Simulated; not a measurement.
The calculation used DFT PBE, scalar-relativistic, plane waves, PAW. Settings: cutoff 420 eV, Γ-centred meshes spaced at most about 0.3 Å⁻¹, and about 0.25 Å⁻¹ or finer for metals (2π included), Gaussian smearing. No spin polarisation.

These are static total energies at zero pressure.

Question: Which of these relaxed structures of Mg2Ti3O3 is the lowest in energy?
A.

```xyz
8
Lattice="3.2405 0.0000 0.0000 0.0000 3.2405 0.0000 0.0000 0.0000 9.4558" Properties=species:S:1:pos:R:3 pbc="T T T"
Mg    1.6202    1.6202    4.7279
Mg    0.0000    0.0000    0.0000
Ti    0.0000    0.0000    2.5195
Ti    0.0000    0.0000    6.9363
Ti    1.6202    1.6202    0.0000
O     1.6202    1.6202    2.7534
O     1.6202    1.6202    6.7024
O     0.0000    0.0000    4.7279
```

B.

```xyz
8
Lattice="6.5364 0.0000 0.0000 -3.2682 5.6607 0.0000 0.0000 0.0000 2.7784" Properties=species:S:1:pos:R:3 pbc="T T T"
Mg    0.0000    0.0000    1.3892
Mg    3.2682    1.8869    0.0000
Ti    1.2563    4.4991    0.0000
Ti   -1.2563    4.4991    0.0000
Ti    0.0000    2.3231    0.0000
O     4.8832    2.8193    1.3892
O     1.6532    2.8193    1.3892
O     3.2682    0.0221    1.3892
```

C.

```xyz
8
Lattice="2.8393 -3.1132 0.0000 2.8393 3.1132 0.0000 0.0000 0.0000 7.7622" Properties=species:S:1:pos:R:3 pbc="T T T"
Mg    1.4197    1.5566    0.0000
Mg    1.4197   -1.5566    0.0000
Ti    0.0000    0.0000    3.8811
Ti    2.8393    0.0000    2.4904
Ti    2.8393    0.0000    5.2717
O     2.8393   -1.2512    3.8811
O     2.8393    1.2512    3.8811
O     0.0000    0.0000    0.0000
```

Answer: B. The next of these, A, lies 165 meV/atom higher. Forms: B P-6m2; A P4/mmm; C Cmmm. Counting O atoms around Mg and Ti (those within 1.25 times the shortest such distance or 1.15 times the sum of covalent radii; a plus sign parts nearer from farther groups; the shortest distance is added where it is long for a bond; a slash parts the counts of unlike sites): B has Mg 6/6 from 3.3 Å, Ti 4; A has Mg 2+4/8 from 3.6 Å, Ti 2 from 2.8 Å/5; C has Mg 2, Ti 2. All come from invented guesses.

A magnetic state wasn't ruled out in cells without spin, among them P-6m2, P4/mmm, Cmmm. Cells relaxed within their symmetry can be saddle points. Some candidate types were left out of the draw beforehand, so a known form may be missing.
